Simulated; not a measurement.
Single point with r2SCAN, no spin polarisation. Cutoff 500 eV, PAW datasets, 3×3×4 (shifted by 0.5, 0, 0.5 steps) k mesh, fermi-dirac filling (width 0.078 eV).

Computed maps in the lattice plane spanned by a (left to right, 7.84 Å, 24 points from zero) and c (bottom to top, 4.23 Å, 13 points from zero), 91° apart, at height 0.991 along b. The fields are smooth PAW ones with compensation charges, not the true ones near nuclei.

Valence density. Digits on a logarithmic scale: 0 up to 0.03 e/Å³, each further digit a factor of 1.6, 9 from 1.3 e/Å³ up:
```
333333332222333336996333
444433322223333333443334
555443333344333222333344
787543334677543222233456
999754347999863222233579
999964458999974222234599
999964469999984323334699
999854458999974333334689
999654347999864333344579
776543334676543334554456
555443333344333347997445
444433332223333359999544
343333332223333349999433
```

ELF. Ten even steps from '0' (0.03) to '9' (0.87):
```
555555554322345301441035
344455542100134410000244
222344310000002332113432
332233201465200234444322
554223106999830034543224
886323029988970035553136
996423039936981035653247
776323129988970146654236
554234106999830242113324
222344201465201410000232
333455420000014302442033
445556542101245204334024
555556654322345204334025
```

**Question.** The cell is YMgAg. Which atoms lie within 0.2 Å of this plane, and where (fractions of a and c)?

**Answer.** Y at (0.43, 0.46), Ag at (0.02, 0.47), Mg at (0.76, 0.05). The whole cell:
```xyz
9
Lattice="3.9318 6.7833 -0.0484 -3.8633 6.7438 -0.0158 -0.0176 -0.0200 4.2255" Properties=species:S:1:pos:R:3 pbc="T T T"
Y     0.6968    6.7555    2.2634
Y    -2.1519    9.5833    1.9205
Y     1.6316   10.5837    1.9160
Ag    0.0483    4.4001    3.6888
Ag    0.1294    9.1702    0.0789
Ag   -3.7984    6.8327    1.9715
Mg   -2.1520    6.6312    4.1063
Mg    2.9291    5.2444    0.1762
Mg   -0.7586    1.7296    0.0149
```

Origin: a known structure type with other elements, at an estimated volume, so it need not be a known compound. Caveats: many states at the Fermi level without spin polarisation, so a magnetic state may lie lower; the k mesh is coarse if the cell is a metal.

Time and hardware: the run behind this (9 atoms in its input) needed 3.2 min of wall time on one thread (processor not recorded). The program was a development build.
